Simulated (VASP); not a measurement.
The system is Be2Ag.

```xyz
6
Lattice="-0.0219 3.1198 3.1554 3.1254 -0.0377 3.1712 3.1904 3.2005 -0.1026" Properties=species:S:1:pos:R:3 pbc="T T T"
Ag    6.3032    3.1950    3.1049
Ag    1.5260    1.5812    1.5421
Be    3.9401    3.8961    3.9073
Be    3.9016    2.3616    2.3313
Be    2.3327    2.3337    3.9374
Be    2.3314    3.9350    2.3175
```

The cell was built by a generator and needn't be a form met in nature.

Base run:

| Quantity | Value |
| --- | --- |
| Program | VASP 6.6.1 |
| Functional | LDA |
| Potentials or basis | VASP PAW LDA potentials, release 64 (Ag, Be) |
| Cutoff | 520 eV |
| k mesh | 5 × 5 × 5 |
| Occupations | gaussian, width 0.2394 eV |
| Spin | no spin polarisation |

Its results: band gap on the k mesh none (metal or under the smearing width); pressure -5.5 GPa; largest force 0.578 eV/Å.

Task: The run is repeated on the same cell with these changes: functional from LDA to PBEsol; potentials or basis from VASP PAW LDA potentials, release 64 (Ag, Be) to VASP PAW PBE potentials, release 64 (Ag, Be). What comes out?

Result: Band gap on the k mesh none (metal or under the smearing width); pressure -1.4 GPa; largest force 0.615 eV/Å.

Caveats: the PAW data sets were made with another functional, which shifts forces and pressure a little (some runs).

Wall time of the runs with 6 atoms in the input: PBEsol single point, 70 s; LDA single point, 70 s. They ran on one MPI rank of Intel Xeon Platinum 8488C (Sapphire Rapids). Launch command: `mpirun -np 1 vasp_std > vasp.out`. Each time covers all that its run computed. The hosts were shared with other jobs, which can slow a run.
